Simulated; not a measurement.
Theory: DFT PBE, scalar-relativistic, plane waves, PAW. Cutoff 420 eV, Γ-centred meshes of about 0.25 Å⁻¹ or finer for metals and 0.3 Å⁻¹ for insulators (2π included), Gaussian smearing. No spin polarisation.

Structures of Hf4B3, relaxed with PBE:

#1.

```cif
data_structure
_symmetry_space_group_name_H-M 'I4/mmm'
_symmetry_Int_Tables_number 139
_cell_length_a 4.7944
_cell_length_b 4.7944
_cell_length_c 9.5938
_cell_angle_alpha 90.000
_cell_angle_beta 90.000
_cell_angle_gamma 90.000
_cell_volume 220.52
loop_
_atom_site_label
_atom_site_type_symbol
_atom_site_symmetry_multiplicity
_atom_site_Wyckoff_symbol
_atom_site_fract_x
_atom_site_fract_y
_atom_site_fract_z
_atom_site_occupancy
Hf1 Hf 4 c 0.50000 0.00000 0.00000 1
Hf2 Hf 4 e 0.00000 0.00000 0.25307 1
B1 B 4 d 0.50000 0.00000 0.25000 1
B2 B 2 b 0.50000 0.50000 0.00000 1
```

#2.

```cif
data_structure
_symmetry_space_group_name_H-M 'I-43d'
_symmetry_Int_Tables_number 220
_cell_length_a 7.4535
_cell_length_b 7.4535
_cell_length_c 7.4535
_cell_angle_alpha 90.000
_cell_angle_beta 90.000
_cell_angle_gamma 90.000
_cell_volume 414.07
loop_
_atom_site_label
_atom_site_type_symbol
_atom_site_symmetry_multiplicity
_atom_site_Wyckoff_symbol
_atom_site_fract_x
_atom_site_fract_y
_atom_site_fract_z
_atom_site_occupancy
Hf1 Hf 16 c 0.19184 0.69184 0.80816 1
B1 B 12 a 0.12500 0.00000 0.75000 1
```

#3.

```cif
data_structure
_symmetry_space_group_name_H-M 'P-3m1'
_symmetry_Int_Tables_number 164
_cell_length_a 3.1665
_cell_length_b 3.1665
_cell_length_c 23.3628
_cell_angle_alpha 90.000
_cell_angle_beta 90.000
_cell_angle_gamma 120.000
_cell_volume 202.87
loop_
_atom_site_label
_atom_site_type_symbol
_atom_site_symmetry_multiplicity
_atom_site_Wyckoff_symbol
_atom_site_fract_x
_atom_site_fract_y
_atom_site_fract_z
_atom_site_occupancy
Hf1 Hf 2 d 0.66667 0.33333 0.44386 1
Hf2 Hf 2 c 0.00000 0.00000 0.92547 1
Hf3 Hf 2 c 0.00000 0.00000 0.22224 1
Hf4 Hf 2 d 0.66667 0.33333 0.66348 1
B1 B 2 d 0.33333 0.66667 0.14902 1
B2 B 2 d 0.66667 0.33333 0.14933 1
B3 B 2 d 0.33333 0.66667 0.99988 1
```

With PBE the energies per atom relative to #1 are: #2 −13 meV, #3 −216 meV.

**Question.** Does r2SCAN, as single points on these cells at 500 eV, keep the order?

**Answer.** The order stays #3 < #2 < #1.

```tsv
cell	group	coarse PBE screen (meV/atom, to 10)	PBE, fine mesh (meV/atom)	r2SCAN at the PBE cell (meV/atom)	r2SCAN pressure (GPa)	gap PBE (eV)	gap r2SCAN (eV)
#1	I4/mmm	0	0	0	-1.1	0.00	0.00
#2	I-43d	-20	-13	-17	-1.6	0.00	0.00
#3	P-3m1	-220	-216	-197	-1.4	0.00	0.00
```

Energies count from #1, gaps are read on the mesh, and pressure is positive in compression.

The k mesh leaves some 4 meV/atom of noise in the energy of each metallic cell. Spin–orbit coupling, which can matter for Hf, is left out. With atoms moved at random, #3 came back. #1 and #2 had no clear such test and can be saddle points.

Wall-clock times with 7 to 14 atoms in the input, where recorded: r2SCAN single point (3 runs), 56 to 89 s each; PBE cell relaxation (3 runs), 2.7 to 3.7 min each. They ran on one thread of AMD EPYC 7R43 (Zen 3). Launch command: `dft run input.yaml --threads 1 --pin off --max-ram 2560MiB --backend cpu --events-out ev --progress --plain --runs-dir out`. The times give a sense of scale, and aren't a controlled comparison. The hosts were shared, and the program was a development build.
